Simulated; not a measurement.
## LaGe₂, a known structure type with other elements, at an estimated volume

```
Ge La
1.0
     2.68324    4.64750    0.00000
    -2.68324    4.64750    0.00000
     0.00000    0.00000    7.31397
Ge La
6 3
Direct
  0.16400 0.16400 0.50000
  0.83600 0.32800 0.83333
  0.67200 0.16400 0.16667
  0.83600 0.83600 0.50000
  0.16400 0.67200 0.83333
  0.32800 0.83600 0.16667
  0.50000 0.50000 0.50000
  0.50000 0.00000 0.83333
  0.00000 0.50000 0.16667
```

Method: PBE, no spin polarisation; PAW, plane waves to 420 eV, 7×7×5 Γ-centred mesh, gaussian occupations (width 0.0608 eV), atoms fixed.

(1) Is the cell too large or too small?

(2) Give the Bader charges.

(3) What is the formation energy?

(4) What do density and ELF say about some of the short contacts?

(5) Which atom feels the largest force, and which way?

(6) Is there a gap?

Origin: a known structure type with other elements, at an estimated volume, so it need not be a known compound. Caveats: atoms or cell far from equilibrium; f levels without a U or exact exchange are poorly placed.

Results:

(1) The pressure is 17.3 GPa (compression positive), so with the atoms held at these fractions the cell would first expand. The principal stresses 13.5, 13.5, 25.0 GPa differ, so its shape would change too.

(2) Bader charges in e: La +1.00, Ge -0.50. In the mean La gives up most and Ge takes most.

(3) -0.07 eV an atom against the elements' usual phases (free molecules for gases, crystals otherwise, with no correction for O₂ or N₂), so it is bound against them; other compounds may still compete. Relaxing would lower it.

(4) Ge–Ge at 2.88 Å: least valence density 0.25 e/Å³ and ELF 0.49 there. Ge–La at 2.90 Å: least valence density 0.28 e/Å³ and ELF 0.31 there. Both are smooth PAW fields, read partly inside the augmentation spheres.

(5) The largest is on Ge3 (and as large on other atoms): 0.48 eV/Å, components (0.41, 0.24, 0.00). It makes 75° with the line to a nearest neighbour, Ge2 at 2.88 Å.

(6) It is a metal, with about 8.9 states/eV a cell as the mean within 0.25 eV of the Fermi level, mostly Ge p (51 %) and La d (36 %).

Time and hardware: the run behind this (9 atoms in its input) took 2.4 min (wall time) on one thread (processor not recorded). The program was a development build.
